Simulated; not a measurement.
## Computed properties of Sr2PbSe3 (ordering on rocksalt)

All numbers come from a PAW code. Values at 0 K without nuclear motion; no magnetic order is allowed, and the phase may be a hypothetical one.

The cell is Sr2PbSe3 as one 6-atom ordering (P-3m1) on the rocksalt lattice; cell and atoms were relaxed with r2SCAN. The symmetry is P-3m1 (No. 164, trigonal); a = 4.418 Å, c = 10.834 Å in the conventional setting, 30.52 Å³ an atom. Pb is surrounded by 6 Se at 3.12 Å; Sr is surrounded by 6 Se at 3.12–3.13 Å; Se is surrounded by 3 Sr at 3.12 Å and 3 Pb at 3.12 Å; Se is surrounded by 6 Sr at 3.13 Å.

```
Pb Sr Se
1.0
     4.41822    0.00000    0.00000
    -2.20911    3.82629    0.00000
     0.00000    0.00000   10.83374
Pb Sr Se
1 2 3
Cartesian
  0.0000 0.0000 0.0000
  2.2091 1.2754 7.2344
  0.0000 2.5509 3.5993
  0.0000 2.5509 9.0320
  0.0000 0.0000 5.4169
  2.2091 1.2754 1.8018
```

Relaxed lattice by functional, symmetry kept:
```
functional  k mesh  a (Å)   c (Å)  volume (Å³/atom)
       PBE   6×6×2  4.439  10.878             30.93
    r2SCAN   6×6×2  4.418  10.834             30.52
```

On this one geometry the levels give:
```tsv
level	k mesh	gap (eV)	kind	edges	least direct gap (eV)	rough cost
PBE	6×6×2	1.68	direct	A	1.68	40 core-seconds
PBE+SOC	6×6×2	1.29	direct	A	1.29	3 core-minutes
r2SCAN	6×6×2	2.12	direct	A	2.12	50 core-seconds
HSE06	6×6×2	2.36	direct	A	2.36	16 core-minutes
PBE0	6×6×2	2.98	direct	A	2.98	16 core-minutes
```
PBE: smearing of 0.02 eV; the others have fixed occupations.
Wave cutoffs: 420 eV, 500 eV (r2SCAN).
Costs come from shared machines and give only the order; PBE's includes the band path. The runs had 4 threads of Arm Neoverse N1, on a shared host.

HSE06 gives a direct gap of 2.36 eV at A. Spin-orbit coupling changes the PBE gap by -0.39 eV, to 1.29 eV.

r2SCAN covers 65 % of the step from PBE to HSE06. Spin-orbit coupling moves the least or the direct gap by up to 0.39 eV, so it has to be included where a tenth of an eV counts. All these functionals give a gap of the same kind, direct.

Only the levels marked +SOC include spin-orbit coupling.

The meshes of the hybrids are coarse, so their gaps aren't converged to the digits shown.
